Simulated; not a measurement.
# What DFT gives for MgPt

```
CELL_PARAMETERS angstrom
3.19622 0.04798 -0.01923
0.04798 3.22977 -0.11345
-0.01923 -0.11345 3.27025
ATOMIC_POSITIONS crystal
Pt 0.51358 0.53065 0.49095
Mg 0.99790 0.99812 0.01093
```

The numbers come from plane-wave PAW DFT: PBE, no spin polarisation, 420 eV, 6×6×6 (shifted by 0, 0.5, 0.5 steps) k points, fermi-dirac occupations (width 0.1 eV). Nothing was relaxed.

**Charges.** Bader charges in e: Mg +1.59, Pt -1.59. In the mean Mg gives up most and Pt takes most.
**Contacts.** Pt–Mg at 2.70 Å: least valence density 0.18 e/Å³ and ELF 0.09 there. Both are smooth PAW fields, read partly inside the augmentation spheres.
**Formation energy.** -0.77 eV an atom against the elements' usual phases (free molecules for gases, crystals otherwise, with no correction for O₂ or N₂), so it is bound against them; other compounds may still compete. Relaxing would lower it.
**Electronic structure.** It is a metal, with about 0.39 states/eV a cell as the mean within 0.25 eV of the Fermi level.

Origin: a known structure type with other elements, at an estimated volume, so it need not be a known compound. Caveats: the k mesh is coarse if the cell is a metal.

The run behind this (2 atoms in its input) took 14 s (wall time) on one thread (processor not recorded). The program was a development build.
